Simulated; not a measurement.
Computed with DFT PBE, scalar-relativistic, plane waves, PAW. All cells share a 420 eV cutoff and Γ-centred k meshes spaced about 0.3 Å⁻¹ or finer (0.25 for metals, 2π included). No spin polarisation.

Temperature and zero-point effects are left out.

Two relaxed structures of Pd3PtSe4:

A.

Space group P4_2/m (No. 84). a = 6.827 Å, b = 6.827 Å, c = 7.010 Å, α = 90.00°, β = 90.00°, γ = 90.00°
| atom | site | symmetry | x | y | z |
| --- | --- | --- | --- | --- | --- |
| Pd | 4j | m.. | 0.2562 | 0.5285 | 0.5000 |
| Pd | 2c | 2/m.. | 0.0000 | 0.5000 | 0.0000 |
| Pt | 2e | -4.. | 0.0000 | 0.0000 | 0.7500 |
| Se | 8k | 1 | 0.1935 | 0.3052 | 0.7725 |

B.

Space group Pmmm (No. 47). a = 3.726 Å, b = 3.727 Å, c = 12.935 Å, α = 90.00°, β = 90.00°, γ = 90.00°
```csv
atom,site,symmetry,x,y,z
Pd,2t,mm2,0.5000,0.5000,0.7504
Pd,1c,mmm,0.0000,0.0000,0.5000
Pt,1a,mmm,0.0000,0.0000,0.0000
Se,2s,mm2,0.5000,0.0000,0.6249
Se,2s,mm2,0.5000,0.0000,0.1239
```

Question: Which would you expect to be lower, and how large is the difference?

Answer: A is lower, by 15 meV/atom. A has space group P4_2/m (No. 84), 20.4 Å³/atom and no gap on its mesh; B has space group Pmmm (No. 47), 22.5 Å³/atom and no gap. The denser one is the lower, and pressure would at first widen the difference. In A, Pd on a site of symmetry m is surrounded by 4 Se at 2.48–2.50 Å; Pt has 4 Se at 2.47 Å; Se has 3 Pd at 2.46–2.50 Å and 1 Pt at 2.47 Å; 1 more site not described. In B, Pd on a site of symmetry mm2 has 4 Se at 2.47 Å; Pt has 4 Se at 2.46 Å; around Se on its first site lie 4 Pd at 2.47 Å; 2 more sites not described. Both come from trial cells of a structure search.

These runs have no spin–orbit coupling, which can matter for Pt. The zero gap of P4_2/m, Pmmm may come from the functional, which often closes small gaps, or the cell may be a true semimetal. Trial moments fell under 0.15 μB along the way in P4_2/m and Pmmm; another start might hold them. Cells relaxed within their symmetry can be saddle points.

Wall time of the runs with 8 to 16 atoms in the input, where recorded: PBE single point (4 runs), 25 to 86 s each; PBE cell relaxation (2 runs), 2 to 4 min each. They ran on one thread of AMD EPYC 9R45 (Zen 5). Launch command: `dft run input.yaml --threads 1 --pin off --max-ram 2560MiB --backend cpu --events-out ev --progress --plain --runs-dir out`. The times give a sense of scale, and aren't a controlled comparison. The hosts were shared, so the times are rough. The program was a development build.
